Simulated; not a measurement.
TiCuH3: from a trial structure to a relaxed crystal

Level of theory: DFT PBE, scalar-relativistic, plane waves, PAW. Cutoff 420 eV, Γ-centred k mesh, Gaussian smearing, no spin polarisation in the final step.

The start puts TiCuH3 on the cubic perovskite structure type (Pm-3m, No. 221), with Ti in place of Sr, Cu in place of Ti, H in place of O, at a guessed volume.

```xyz
5
Lattice="3.5074 0.0000 0.0000 0.0000 3.5074 0.0000 0.0000 0.0000 3.5074" Properties=species:S:1:pos:R:3 pbc="T T T"
Ti    0.0000    0.0000    0.0000
Cu    1.7537    1.7537    1.7537
H     0.0000    1.7537    1.7537
H     1.7537    0.0000    1.7537
H     1.7537    1.7537    0.0000
```

Cell and atoms relax at zero pressure; the relaxation can't lower the symmetry of the start. After a coarse first stage the cell is made exact in the group found at 0.06 Å.

Energies over the elements count from the elements' standard structures at the same level (H₂ as a molecule), with no empirical corrections.

**Question.** What does it relax into?

**Answer.** It keeps Pm-3m (No. 221). The result still has the cubic perovskite structure. Conventional cell: a = 3.337 Å. Ti has 12 H at 2.36 Å; around Cu lie 6 H at 1.67 Å; around H lie 2 Cu at 1.67 Å.

```
Ti Cu H
1.0
     3.33698    0.00000    0.00000
     0.00000    3.33698    0.00000
     0.00000    0.00000    3.33698
Ti Cu H
1 1 3
Direct
  0.00000 0.00000 0.00000
  0.50000 0.50000 0.50000
  0.00000 0.50000 0.50000
  0.50000 0.00000 0.50000
  0.50000 0.50000 0.00000
```

**Question.** What are its volume, energy, density and gap?

**Answer.** The volume per atom is 7.43 Å³, the density is 5.11 g/cm³ and the energy over the elements is 0.12 eV/atom. The gap on the 12×12×12 mesh is 0 eV (a metal).

The final run used a 12×12×12 mesh on its 5-atom cell and 0.10 eV smearing. The k mesh leaves about 4 meV/atom of noise in metals. A later test with randomly moved atoms lowered the energy by 190 meV/atom on a coarse mesh, so it isn't stable against such moves and is likely a saddle point held by symmetry.

Cost: 6 runs of about 10 core-minutes in all, on Arm Neoverse V1 (shared hosts).